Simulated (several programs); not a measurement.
## Many methods on one cell: BaSrO₂ (ordering on rocksalt)

BaSrO₂ as one 4-atom ordering (R-3m) on the rocksalt lattice, relaxed with r2SCAN in the unnamed code, was computed with several methods. It is trigonal, R-3m (No. 166); conventional cell a = 3.776 Å, c = 18.620 Å, 19.16 Å³ an atom. Around Sr lie 6 O at 2.62 Å; around Ba lie 6 O at 2.73 Å; around O lie 3 Sr at 2.62 Å and 3 Ba at 2.73 Å. The calculation is spin-unpolarised, and the structure need not be a phase that has been made.

```xyz
4
Lattice="1.8879 1.0900 6.2067 -1.8879 1.0900 6.2067 0.0000 -2.1800 6.2067" Properties=species:S:1:pos:R:3 pbc="T T T"
Sr    1.8879    1.0900    6.2067
Ba    0.0000    0.0000    9.3100
O     0.0000    0.0000    4.7515
O     0.0000    0.0000   13.8685
```

Gaps and times are for a single point on this cell; volume and bulk modulus come from each method's own relaxation or energy curve at fixed shape, which is too stiff where a cell has free coordinates or axes. Times are rough, from shared hosts (Arm Neoverse V1), and each method has its own mesh and cell size. A dagger marks a closed or tiny gap in a crystal that DFT finds insulating: a failure of the method or a wrong SCF state. A double dagger marks a value from a curve with shape and coordinates held. PM6 (MOPAC), PM7 (MOPAC), GFN2-xTB (tblite) treat a cluster of cells at its zone centre, which samples few k points: where these miss a band edge, the gap comes out too large for that reason alone. Gaps from k meshes are read at a limited set of points (mesh, symmetry points, PBE's band edges), so each method's own least gap may be somewhat smaller. xTB and the PM methods were fitted mostly to molecules, and can miss a solid's gap by electronvolts. Minimal bases can be far off for gaps. Times of the plane-wave rungs are withheld (a dash), since they come from other jobs, hosts and meshes; the meshes of hybrids and Hartree-Fock don't converge their gaps to the digits shown. GLLB-SC's gap includes the derivative discontinuity. G0W0 is at finite bands, cutoff and mesh. d marks a direct gap, i an indirect one (no mark: not told apart), a dash a value that wasn't computed or didn't pass its checks.

| method | kind | gap (eV) | own volume (Å³/atom) | bulk modulus (GPa) | atoms computed | processor time |
| --- | --- | --- | --- | --- | --- | --- |
| light PBE (260 eV, its own mesh) | light plane-wave | 2.63 d | – | – | 4 | 1.5 s |
| PM7 (MOPAC) | semi-empirical | 2.23 | – | – | cluster | – |
| PBE | semilocal | 2.65 d | 19.52 | 76‡ | 4 | – |
| r2SCAN | semilocal | 3.03 d | 19.16 | 84‡ | 4 | – |
| PM6 (MOPAC) | semi-empirical | 2.32 | – | – | cluster | – |
| GFN2-xTB (tblite) | tight binding | 0.00† | – | – | cluster | – |
| PBE/SZV (CP2K) | small basis | 0.10 d | – | – | 4 | – |
| PBE/DZVP (CP2K) | small basis | 2.65 i | 19.95‡ | 76‡ | 4 | – |
| PBE+SOC | semilocal | 2.60 d | – | – | 4 | – |
| GLLB-SC (GPAW) | model potential | 5.62 | – | – | 4 | – |
| PBE/single zeta (GPAW) | small basis | 2.17 i | – | – | 4 | – |
| G0W0@PBE (120 eV screening cutoff) | many-body | 3.89 | – | – | 4 | – |
| PBE0 | hybrid | 4.73 d | – | – | 4 | – |
| HSE06 | hybrid | 4.00 d | – | – | 4 | – |

Against HSE06 (4.00 eV) and with closed or daggered gaps left aside, the nearest gap at the points sampled is that of G0W0@PBE (120 eV screening cutoff) (-0.11 eV) and the farthest that of PBE/SZV (CP2K) (-3.90 eV). HSE06 is only a yardstick of convenience: for gaps this wide it usually falls short of measured ones, so a larger value can be the better one.

Volumes against r2SCAN's: PBE +1.9 %.

Runs without a result: GFN1-xTB (tblite) (single point).

Only the rows marked +SOC include spin-orbit coupling.
